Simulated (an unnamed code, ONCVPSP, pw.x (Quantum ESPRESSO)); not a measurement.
pw.x on fcc Al: one setting changed

Potential: optimised norm-conserving Vanderbilt (ONCV), ONCVPSP 4.0.1.1 (patched build), PBEsol; core [Ne], reference 3s2 3p1; waves: 3s: rc 1.90 bohr, ncon 5, nbas 9, qcut 3.5 1/bohr, 1 projector; 3p: rc 2.20 bohr, ncon 4, nbas 9, qcut 4.3 1/bohr, 1 projector; d scattering state at 0.03 Ha: rc 1.95 bohr, ncon 5, nbas 9, qcut 4.7 1/bohr, 2 projectors, debl 3 Ha; local part: polynomial inside 1.75 bohr (lpopt 5, dvloc0 6 Ha); core correction: none.

The reference run (k-mesh 14³, cutoffs 35/140 Ry, Fermi–Dirac 0.01 Ry, mixing_beta 0.4, conv_thr 1e-9, no spin) gives -0.03 GPa at 16.207 Å³/atom, where all-electron LAPW gives -0.16 GPa. This run, with its own iteration cap, changes ecutwfc (ecutrho with it) to 3, a wrong or extreme entry chosen on purpose.

```
&control
  calculation='scf', prefix='x', pseudo_dir='./', outdir='./tmp', tstress=.true., disk_io='none'
/
&system
  ibrav=0, nat=1, ntyp=1, ecutwfc=3, ecutrho=12, nbnd=8,
  occupations='smearing', smearing='fd', degauss=0.01
/
&electrons
  conv_thr=1e-09, mixing_beta=0.4, electron_maxstep=70
/
ATOMIC_SPECIES
Al 1.0 Al.UPF
CELL_PARAMETERS angstrom
  0.00000000 2.00858807 2.00858807
  2.00858807 0.00000000 2.00858807
  2.00858807 2.00858807 0.00000000
ATOMIC_POSITIONS crystal
Al 0.0000 0.0000 0.0000
K_POINTS automatic
14 14 14 0 0 0
```

```bash
pw.x < Al.scf.in > Al.scf.out
```

Problem. How does the run end?

Solution. It stops with "memory_report: more bands than PWs!".

```
Message from routine setup:
     using ibrav=0 with symmetry is DISCOURAGED, use correct ibrav instead
     lattice parameter (alat)  =       5.3679  a.u.
     unit-cell volume          =     109.3703 (a.u.)^3
     number of electrons       =         3.00
     number of Kohn-Sham states=            8
     kinetic-energy cutoff     =       3.0000  Ry
     charge density cutoff     =      12.0000  Ry
     scf convergence threshold =      1.0E-09
     Exchange-correlation= PBESOL
     number of k points=   104  Fermi-Dirac smearing, width (Ry)=  0.0100
     Error in routine memory_report (1):
     more bands than PWs!
```

The run took about 0.5 s on one core of a shared host (AMD EPYC 9R45 96-Core Processor, 96 threads, 376 GiB, load 21).

Quantum ESPRESSO was version 7.5.
